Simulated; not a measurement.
# Equation of state of CsCl

```
Cs Cl
1.0
     0.00000    3.53692    3.53692
     3.53692    0.00000    3.53692
     3.53692    3.53692    0.00000
Cs Cl
1 1
Direct
  0.00000 0.00000 0.00000
  0.50000 0.50000 0.50000
```

The structure comes from a relaxation in the same program, started in the rocksalt type, and has space group Fm-3m. Whether it is a known phase or the ground state wasn't checked.

No spin–orbit coupling, which matters for the heavy atoms here.

Levels of theory: DFT, PBE, all-electron LAPW, scalar-relativistic; DFT, PBE, PAW with the program's default frozen-core files, scalar-relativistic.

For LAPW: a Γ-centred 12×12×12 k mesh, Fermi–Dirac smearing of 0.05 eV, basis error target 0.5 meV/atom, no spin polarisation. PAW takes a cutoff of 420 eV at this cell. The runs share mesh, smearing and spin set-up. Plane-wave (PAW) pressures include the program's estimate of the Pulay term.

The cell above is scaled evenly, with fractional coordinates and shape held.

```tsv
V/V(cell)	V (Å³/atom)	P, LAPW (GPa)	P, PAW (GPa)	gap on the k mesh, LAPW (eV)	free energy over the lowest listed, PAW (meV/atom)
0.9500	42.034	0.74	0.74	4.98	4.9
0.9750	43.140	0.35	0.35	4.91	1.2
1.0000	44.246	0.02	0.02	4.84	0.0
1.0250	45.352	-0.27	-0.27	4.78	0.9
1.0500	46.459	-0.51	-0.51	4.71	3.6
```

(1) What do Birch–Murnaghan fits to the pressures give?

## Answers

(1) LAPW: V0 = 44.31 Å³/atom, B0 = 12 GPa, B0′ = 5.1; PAW: V0 = 44.30 Å³/atom, B0 = 12 GPa, B0′ = 5.1.

Run times: 10 timed runs behind this (inputs of 2 atoms) took 11 to 36 s of wall time each (median 23 s), on one thread (processor not recorded). Launch command: `dft run input.yaml --threads 1 --pin off --max-ram 2048MiB --backend cpu --events-out ev --progress --plain --runs-dir out`. The program was a development build.
